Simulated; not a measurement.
**Structure relaxation of In₃W**

Method: DFT r2SCAN, scalar-relativistic, plane waves, PAW. Cutoff 500 eV, Γ-centred k mesh, Gaussian smearing, no spin polarisation in the final step.

The start puts In₃W on the Cu3Au (L1_2) structure type (Pm-3m, No. 221), with W in place of Au, In in place of Cu, at a guessed volume.

```
CELL_PARAMETERS angstrom
4.42534 0.00000 0.00000
0.00000 4.42534 0.00000
0.00000 0.00000 4.42534
ATOMIC_POSITIONS crystal
In 0.00000 0.50000 0.50000
In 0.50000 0.00000 0.50000
In 0.50000 0.50000 0.00000
W 0.00000 0.00000 0.00000
```

Cell and atoms relax at zero pressure; the relaxation can't lower the symmetry of the start. After a coarse first stage the cell is made exact in the group found at 0.06 Å.

Energies over the elements count from the elements' standard structures at the same level, with no empirical corrections.

What does it relax into?

It keeps Pm-3m (No. 221). The result has the Cu3Au (L1_2) structure. Conventional cell: a = 4.331 Å. In has 4 W at 3.06 Å and 8 In at 3.06 Å; around W lie 12 In at 3.06 Å.

```cif
data_structure
_symmetry_space_group_name_H-M 'Pm-3m'
_symmetry_Int_Tables_number 221
_cell_length_a 4.3306
_cell_length_b 4.3306
_cell_length_c 4.3306
_cell_angle_alpha 90.000
_cell_angle_beta 90.000
_cell_angle_gamma 90.000
_cell_volume 81.22
loop_
_atom_site_label
_atom_site_type_symbol
_atom_site_symmetry_multiplicity
_atom_site_Wyckoff_symbol
_atom_site_fract_x
_atom_site_fract_y
_atom_site_fract_z
_atom_site_occupancy
In1 In 3 c 0.00000 0.50000 0.50000 1
W1 W 1 a 0.00000 0.00000 0.00000 1
```

What are its volume, energy, density and gap?

The volume per atom is 20.30 Å³. The density is 10.80 g/cm³, the energy over the elements is 0.74 eV/atom and the gap on the 10×10×10 mesh is 0 eV (a metal).

The final run used a 10×10×10 mesh on its 4-atom cell and 0.10 eV smearing. For metals, differences of a few meV/atom aren't resolved. Spin–orbit coupling is left out. Symmetry constrained the relaxation, so the result can be a saddle point.

Cost: 3 runs of about 3.1 core-minutes in all, on Intel Xeon Platinum 8259CL (Skylake/Cascade Lake) (shared hosts).